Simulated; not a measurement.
# What a trial cell of IrC₃ relaxes into

Method: DFT PBE, scalar-relativistic, plane waves, PAW. Cutoff 420 eV, Γ-centred k mesh, Gaussian smearing, no spin polarisation in the final step.

IrC₃ was placed on the ReO3 structure type (Pm-3m, No. 221), with Ir in place of Re, C in place of O, at a guessed volume.

```
Ir C
1.0
     3.57345    0.00000    0.00000
     0.00000    3.57345    0.00000
     0.00000    0.00000    3.57345
Ir C
1 3
Cartesian
  0.0000 0.0000 0.0000
  1.7867 0.0000 0.0000
  0.0000 1.7867 0.0000
  0.0000 0.0000 1.7867
```

Steps on the 6×6×6 mesh (4 atoms). 8 of 8 steps are shown, and the free energy counts from the last. Trial steps that were taken back and renewals of the plane-wave basis can be among the rows.

```csv
step,ΔF (meV/atom),V (Å³/atom),P (GPa)
1,912.3,11.41,95.06
2,230.8,13.16,36.30
3,46.2,14.53,9.37
4,28.8,15.08,1.57
5,28.4,15.20,0.00
6,1.3,15.20,2.16
7,0.3,15.37,0.25
8,0.0,15.37,0.25
```

A final relaxation ran on a 12×12×12 mesh. The relaxed crystal, Pm-3m (No. 221):

```
Ir C
1.0
     3.94493    0.00000    0.00000
     0.00000    3.94493    0.00000
     0.00000    0.00000    3.94493
Ir C
1 3
Direct
  0.00000 0.00000 0.00000
  0.50000 0.00000 0.00000
  0.00000 0.50000 0.00000
  0.00000 0.00000 0.50000
```

```json
{
  "Volume per atom": "15.35 Å³",
  "Density": "6.17 g/cm³",
  "Energy over the elements": "2.63 eV/atom",
  "Gap on the 12×12×12 mesh": "0 eV (a metal)"
}
```

Energies over the elements count from the elements' standard structures at the same level, with no empirical corrections.

The final run used a 12×12×12 mesh on its 4-atom cell and 0.10 eV smearing. For metals, differences of a few meV/atom aren't resolved. Spin–orbit coupling is left out.

Symmetry constrained the relaxation, so the result can be a saddle point.

Cost: 3 runs of about 0.26 core-minutes in all, on Intel Xeon 6975P-C (Granite Rapids) (shared hosts).